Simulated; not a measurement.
Level of theory: DFT PBE, scalar-relativistic, plane waves, PAW. All cells share a 420 eV cutoff and Γ-centred k meshes spaced at most about 0.3 Å⁻¹ (about 0.25 or finer for metals, 2π included). Spin is collinear.

Each guess is relaxed in cell and atoms at zero pressure, on a coarse mesh first where it starts far from rest and then on a converged one. The steps can't lower the symmetry of the start, but it can rise. Energies are static (0 K, no zero-point motion).

Two unrelaxed guesses for GaO5:

A.

```cif
data_structure
_symmetry_space_group_name_H-M 'P-43m'
_symmetry_Int_Tables_number 215
_cell_length_a 4.1866
_cell_length_b 4.1866
_cell_length_c 4.1866
_cell_angle_alpha 90.000
_cell_angle_beta 90.000
_cell_angle_gamma 90.000
_cell_volume 73.38
loop_
_atom_site_label
_atom_site_type_symbol
_atom_site_symmetry_multiplicity
_atom_site_Wyckoff_symbol
_atom_site_fract_x
_atom_site_fract_y
_atom_site_fract_z
_atom_site_occupancy
Ga1 Ga 1 b 0.50000 0.50000 0.50000 1
O1 O 1 a 0.00000 0.00000 0.00000 1
O2 O 4 e 0.23571 0.23571 0.23571 1
```

B.

```cif
data_structure
_symmetry_space_group_name_H-M 'I4/m'
_symmetry_Int_Tables_number 87
_cell_length_a 5.7247
_cell_length_b 5.7247
_cell_length_c 3.8327
_cell_angle_alpha 90.000
_cell_angle_beta 90.000
_cell_angle_gamma 90.000
_cell_volume 125.61
loop_
_atom_site_label
_atom_site_type_symbol
_atom_site_symmetry_multiplicity
_atom_site_Wyckoff_symbol
_atom_site_fract_x
_atom_site_fract_y
_atom_site_fract_z
_atom_site_occupancy
Ga1 Ga 2 a 0.00000 0.00000 0.00000 1
O1 O 8 h 0.89949 0.29439 0.00000 1
O2 O 2 b 0.00000 0.00000 0.50000 1
```

Question: Do they relax into the same structure? If not, which is lower?

Answer: No. B ends lower, by 66 meV/atom. A: P-43m at 12.2 Å³/atom → P-43m at 11.5 Å³/atom; B: I4/m at 10.5 Å³/atom → I4/m at 12.2 Å³/atom. Counting O atoms around Ga (those within 1.25 times the shortest such distance or 1.15 times the sum of covalent radii, 1.27 where that leaves under three), the end of A has Ga 4 and the end of B has Ga 6. End of A. Conventional cell: a = 4.103 Å. Ga has 4 O at 1.88 Å; O on a site of symmetry -43m has 4 O at 1.68 Å; around O on a site of symmetry 3m lie 1 O at 1.68 Å and 1 Ga at 1.88 Å. End of B. Conventional cell: a = 6.087 Å, c = 3.962 Å. Ga is surrounded by 6 O at 1.96–1.98 Å; O on a site of symmetry m is surrounded by 1 Ga at 1.96 Å; O on a site of symmetry 4/m has 2 Ga at 1.98 Å.

Ends held by symmetry can be saddle points. Even the lowest of the cells shown lies +0.74 eV/atom against the elements. Weakly bound directions are ill-defined at this level, which has no dispersion term (I4/m), and this can change margins and order among such cells. Another magnetic order may lie lower. Some types were kept out of the candidates beforehand, so the set may lack a known form.
